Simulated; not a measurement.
## Is this Mg5NiSe6 structure stable?

The structure comes from a generated guess, relaxed at this level; another structure or a mixture of phases may lie lower.

Theory: DFT PBE, scalar-relativistic, plane waves, PAW. Plane waves to 420 eV, a 6×6×6 mesh through Γ for the 12-atom cell and 0.02 eV Gaussian smearing; collinear spin.

```xyz
12
Lattice="3.3249 1.9196 6.3420 -3.3249 1.9196 6.3420 0.0000 -3.8393 6.3420" Properties=species:S:1:pos:R:3 pbc="T T T"
Mg    0.0000    0.0000   12.6709
Mg    0.0000    0.0000    6.3549
Mg    0.0000    0.0000    0.0000
Mg    0.0000    0.0000    3.1768
Mg    0.0000    0.0000   15.8491
Ni    0.0000    0.0000    9.5129
Se   -2.1568   -0.0076   11.0510
Se    1.0718    1.8717   11.0510
Se    1.0850   -1.8641   11.0510
Se   -1.0718   -1.8717    7.9749
Se    2.1568    0.0076    7.9749
Se   -1.0850    1.8641    7.9749
```

Formation energies are uncorrected and refer to the elements' standard structures at the same level.

Question: These tests were run: energy against the elements; elastic tensor. What do they show?

Answer:

```tsv
test	result
energy against the elements	−1.001 eV/atom
elastic tensor	least eigenvalue 26 GPa
```

It fails none of these tests. Other phases of the system weren't compared here, so this isn't yet thermodynamic stability. Phonons away from Γ weren't computed.

No Hubbard U is applied to the 3d shell of Ni. The reference form of Se is held partly by dispersion forces, which this level lacks. Another magnetic order may lie lower. The run for the elastic tensor used a 6×6×6 k mesh. The cell carries site moments Ni 1.3 μB.

Wall-clock times with 12 atoms in the input, where recorded: PBE single point, 18 s; PBE cell relaxation (3 runs), 73 s to 4 min each; PBE elastic-constant run, 48 min. They ran on 4 threads of Intel Xeon at 2.7 GHz. Launch command: `dft run input.yaml --threads 4 --pin off --max-ram 8192MiB --backend cpu --events-out ev --progress --plain --runs-dir out`. Each time covers all that its run computed. The hosts were shared, so the times are rough. The program was a development build.
